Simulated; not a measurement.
This guess for Na4IN is about to be relaxed.

```
CELL_PARAMETERS angstrom
6.08011 0.00000 0.00000
0.00000 3.89331 0.00000
-0.02669 0.00000 6.77203
ATOMIC_POSITIONS crystal
Na 0.23906 0.00000 0.34453
Na 0.24909 0.50000 0.82156
Na 0.75091 0.50000 0.17844
Na 0.76094 0.00000 0.65547
I 0.00000 0.50000 0.50000
N 0.00000 0.00000 0.00000
```

Level of theory: DFT PBE, scalar-relativistic, plane waves, PAW. Cutoff 420 eV, Gaussian smearing, Γ-centred meshes. Cell and atoms relax first on a coarse mesh, the cell is then made exact in the group found at 0.06 to 0.08 Å, and last on a converged mesh; the steps can't lower the symmetry of their start. No spin polarisation.

A guess keeps its type if space group and coordination stay and the shape of the cell changes little (axis ratios within about 15 %, angles within 6°); the volume may change.

**Question.** Does it keep its structure type, or change into something else?

**Answer.** It doesn't keep its type. The symmetry goes from P2/m (No. 10) to P4/mmm (No. 123). The volume per atom shrinks by 9.6 %, from 26.7 to 24.1 Å³. The shortest distance goes from 2.65 Å (Na–I) to 2.57 Å (Na–N). Counting neighbours within 15 % of an atom's shortest distance, the start has I 6, N 6, Na 3 and the end I 8, N 8, Na 3. In detail, at the end Na has 2 N at 2.57 Å, 1 Na at 2.68 Å, 4 Na at 3.10 Å and 2 I at 3.28 Å; I has 8 Na at 3.28 Å; N has 8 Na at 2.57 Å.

```yaml
crystal:
  lattice:
    - [4.37809, 0.00000, 0.00000]
    - [0.00000, 4.37809, 0.00000]
    - [0.00000, 0.00000, 7.55880]
  atoms:
    - { symbol: Na, position: [0.50000, 0.00000, 0.82265] }
    - { symbol: Na, position: [0.00000, 0.50000, 0.17735] }
    - { symbol: Na, position: [0.00000, 0.50000, 0.82265] }
    - { symbol: Na, position: [0.50000, 0.00000, 0.17735] }
    - { symbol: I, position: [0.50000, 0.50000, 0.50000] }
    - { symbol: N, position: [0.00000, 0.00000, 0.00000] }
```

The last run used an 8×8×4 mesh (in the run's order of axes) for its 6-atom cell and Gaussian smearing of 0.10 eV. The end has P2/m (No. 10) at a tolerance of 0.01 Å; the cell shown is made exact in the group found at 0.05 Å. These runs have no spin–orbit coupling, which can matter for I. A structure relaxed within its symmetry needn't be a true minimum. Another cell of the same search, in R-3m, lies 27 meV/atom lower, so this cell isn't the stable form at this level.

Wall-clock times with 6 atoms in the input, where recorded: PBE single point (2 runs), 13 to 14 s each; PBE cell relaxation (4 runs), 21 s to 4 min each. They ran on one thread of AMD EPYC 9R45 (Zen 5). Launch command: `dft run input.yaml --threads 1 --pin off --max-ram 2560MiB --backend cpu --events-out ev --progress --plain --runs-dir out`. This isn't a like-for-like benchmark. The hosts were shared, and the program was a development build.
